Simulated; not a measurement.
The calculation used an electronic-structure code, DFT PBE, scalar-relativistic, plane waves, PAW. All cells share a 420 eV cutoff and Γ-centred k meshes spaced at most about 0.3 Å⁻¹ (about 0.25 or finer for metals, 2π included). No spin polarisation.

Each guess is relaxed in cell and atoms at zero pressure, on a coarse mesh first where it starts far from rest and then on a converged one. The steps can't lower the symmetry of the start, but it can rise. Energies are static (0 K, no zero-point motion).

Two unrelaxed guesses for MgSn2N2:

A.

```
Mg Sn N
1.0
     2.68793    1.55188    3.69178
    -2.68793    1.55188    3.69178
     0.00000   -3.10375    3.69178
Mg Sn N
1 2 2
Direct
  0.23054 0.23054 0.23054
  0.05357 0.05357 0.05357
  0.80646 0.80646 0.80646
  0.66809 0.66809 0.66809
  0.52420 0.52420 0.52420
```

B.

```
Mg Sn N
1.0
     4.08989    0.00000    0.00000
    -2.04495    3.54195    0.00000
     0.00000    0.00000    6.24248
Mg Sn N
1 2 2
Direct
  0.00000 0.00000 0.00000
  0.33333 0.66667 0.00000
  0.33333 0.66667 0.50000
  0.66667 0.33333 0.78238
  0.66667 0.33333 0.21762
```

Question: Where do they end, and which end is lower?

Answer: A ends lower, by 0.31 eV/atom. A: R3m at 18.5 Å³/atom → R3m at 20.9 Å³/atom; B: P-6m2 at 18.1 Å³/atom → P-6m2 at 32.1 Å³/atom. Counting N atoms around Mg and Sn (those within 1.25 times the shortest such distance or 1.15 times the sum of covalent radii; a plus sign parts nearer from farther groups; the shortest distance is added where it is long for a bond; a slash parts the counts of unlike sites), the end of A has Mg 1, Sn 1+3 from 2.7 Å/6+3 from 3.4 Å and the end of B has Mg 6 from 3.3 Å, Sn 6 from 3.3 Å/6+6 from 4.0 Å. The end of A and the end of B both hold N–N pairs as short as in free N₂ molecules. End of A. Conventional cell: a = 5.421 Å, c = 12.342 Å. Mg has 1 N at 2.16 Å, 4 Sn at 3.20–3.26 Å and 4 N at 3.23–3.30 Å; around Sn on its first site lie 4 Sn at 3.16–3.27 Å, 4 Mg at 3.20–3.26 Å, 3 N at 3.37 Å and 3 N at 3.58 Å; around N on its first site lie 1 N at 1.14 Å, 1 Sn at 2.68 Å, 4 Mg at 3.23–3.30 Å and 6 Sn at 3.44–3.58 Å; 2 more sites not described. End of B. Conventional cell: a = 5.695 Å, c = 5.713 Å. Mg is surrounded by 3 Sn at 3.29 Å and 6 N at 3.33 Å; around Sn on its first site lie 2 Sn at 2.86 Å, 3 Mg at 3.29 Å and 6 N at 3.33 Å; N has 1 N at 1.11 Å, 3 Sn at 3.33 Å and 3 Mg at 3.33 Å; 1 more site not described.

Ends held by symmetry can be saddle points. Neither end is the lowest form computed: that has space group P-3m1 (No. 164) and lies 0.35 eV/atom below the better end. Even the lowest of the cells shown lies +0.25 eV/atom against the elements. Some structure types and database cells were kept out of the candidates from the start, so a known form may be missing.
